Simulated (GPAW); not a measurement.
Crystal: CuO.

```
CELL_PARAMETERS angstrom
3.42205 0.00000 0.00000
0.00000 3.42205 0.00000
0.00000 0.00000 4.26046
ATOMIC_POSITIONS crystal
Cu 0.00000 0.50000 0.00000
Cu 0.50000 0.00000 0.50000
O 0.00000 0.00000 0.25000
O 0.00000 0.00000 0.75000
```

Measurements of this composition are mostly on another form, of space group No. 15.

* Program: GPAW 26.7.0
* Task: relaxation of cell and atoms
* Functional: revPBE
* Dispersion: D4
* Potentials or basis: the program's PAW data sets (release 1.2.1) made for this functional
* Cutoff: 800 eV
* Basis: pw
* k mesh: 6 × 6 × 5
* Occupations: fermi-dirac, width 0.05 eV
* Spin: no spin polarisation

At the start: pressure -4.1 GPa; volume 12.47 Å³/atom.

Problem. How do energy, volume and symmetry change on relaxing?

Solution. Over 9 steps the energy falls by 399.4 meV/atom and the volume is 11.02 Å³/atom (-11.7 %); space group P4_2/mmc (No. 131, to 0.05 Å).

Step by step:
```tsv
step	energy change (eV)	largest force (eV/Å)	pressure (GPa)	volume (Å³)
1	0.0000	0.0000	-4.09	49.89
2	-0.0779	0.0000	-4.05	49.72
3	-0.7335	0.0001	-3.51	48.21
4	-1.2355	0.0001	-2.50	46.75
5	-1.5229	0.0001	-1.19	45.33
6	-1.5978	0.0001	-0.20	44.17
7	-1.5977	0.0000	-0.13	44.09
8	-1.5977	0.0000	-0.11	44.08
9	-1.5977	0.0000	-0.06	44.06
```

Final structure:
```xyz
4
Lattice="2.9089 0.0000 0.0000 0.0000 2.9089 0.0000 0.0000 0.0000 5.2070" Properties=species:S:1:pos:R:3 pbc="T T T"
Cu    0.0000    1.4545    0.0000
Cu    1.4544    0.0000    2.6035
O     0.0000    0.0000    1.3018
O     0.0000    0.0000    3.9053
```

Caveat: with this Cu data set, volumes or pressures lay over 1.5 % or 2 GPa off other programs in two to four cells of ten; the real-space grid changes only in steps as the cell moves; the run has no spin polarisation; pairwise dispersion overbinds metals, which lowers pressure and volume.

Cost: the revPBE+D4 cell relaxation behind this (4 atoms in its input) took 8.6 min (wall time) on one thread of Arm Neoverse V2. The host was shared, so the time is rough.
